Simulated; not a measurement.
## Relaxing gold (hcp)

Method: DFT, RPBE, plane waves (420 eV) with PAW, scalar-relativistic. (PAW data from PBE, frozen cores regenerated.)

k-point mesh 13×13×7, Fermi-Dirac smearing 0.1 eV, no spin polarisation. Cell and atoms relax.

Starting structure:

```
Au
1.0
     2.88375    0.00000    0.00000
    -1.44187    2.49740    0.00000
     0.00000    0.00000    4.70916
Au
2
Direct
  0.33333 0.66667 0.25000
  0.66667 0.33333 0.75000
```

Q: What cell does the relaxation end in?

A: P6_3/mmc with a = 2.943 Å, c = 4.939 Å (c/a = 1.678); 18.52 Å³ per atom against 16.96 at the start (9.2 %).

Q: How much energy does the relaxation gain?

A: 62.5 meV per atom.

Path of the relaxation (the plane waves are chosen anew near the end, which can shift the energy a little):

```tsv
step	E − E(final) (meV/atom)	V (Å³/atom)	P (GPa)	max force (eV/Å)
0	62.46	16.957	13.71	0.000
1	9.43	19.161	-3.71	0.000
2	1.32	18.650	-0.86	0.000
3	0.57	18.490	0.18	0.000
4	0.49	18.509	0.07	0.000
5	0.46	18.524	-0.01	0.000
6	0.00	18.524	-0.02	0.000
```

Cost: the RPBE relaxation behind this (2 atoms in its input) took 12 s of wall time on 2 threads of Intel Xeon Platinum 8259CL (Skylake/Cascade Lake). The host was shared with other jobs. The program was a development build.
